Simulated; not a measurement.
**AlN: a single-point run**

The task is a single-point run on AlN. The structure is shown as the input types it. The cell is built on a prototype (CsCl type) and needn't be the phase found in nature.

Program: an electronic-structure code. Level of theory: density functional or hybrid calculation with the settings of its input, plane waves (as first typed). These are calculated values, not measurements.

4 further runs of the same task are left out: 4 that didn't finish.

**1. The starting structure**

Symmetry: Pm-3m, No. 221, cubic system. Conventional cell: a = 2.585 Å, b = 2.585 Å, c = 2.585 Å, α = 90.00°, β = 90.00°, γ = 90.00°. Al (site symmetry m-3m) has 8 N at 2.24 Å as nearest neighbours. Around N (site symmetry m-3m) lie 8 Al at 2.24 Å.

Structure file:

```
CELL_PARAMETERS angstrom
2.58546 0.00000 0.00000
0.00000 2.58546 0.00000
0.00000 0.00000 2.58546
ATOMIC_POSITIONS crystal
Al 0.00000 0.00000 0.00000
N 0.50000 0.50000 0.50000
```

**2. The run**

Input file input.yaml:

```yaml
crystal:
  lattice:
    - [2.5854596279, 0.0, 0.0]
    - [0.0, 2.5854596279, 0.0]
    - [0.0, 0.0, 2.5854596279]
  atoms:
    - { symbol: Al, position: [0.0, 0.0, 0.0] }
    - { symbol: "N", position: [0.5, 0.5, 0.5] }
kpoints:
  mp_grid: { grid: [6, 6, 6] }
hamiltonian:
  xc: r2scan
scf:
  occupations: { method: fermi_dirac, width: 0.02 }
  n_extra_bands: 4
  max_iter: 100
output:
  forces: true
  stress: true
  eigenvalues: true
basis:
  ecutwfc: 160
```

The run is started by

```console
$ dft run input.yaml --threads 4 --pin off --max-ram 3686MiB --backend cpu --events-out ev --progress --plain --runs-dir out
```

What happens when this is run?

The program finished normally, with warnings (cutoff below recommended). Its log warns: «basis.ecutwfc = 160 eV is below the records' recommended 500 eV ...»

In the input, basis.ecutwfc is 160. The cutoff lies far under what these potentials need. The potentials' recommended cutoff is 500 eV.

The test: delete basis.ecutwfc (the default then holds).

Time and hardware: of two timed runs behind this (inputs of 2 atoms), the shorter took 0.57 s of wall time and the longer 0.81 s, on 4 threads (processor not recorded). Of these: r2SCAN single point, 0.81 s. The program was a development build.
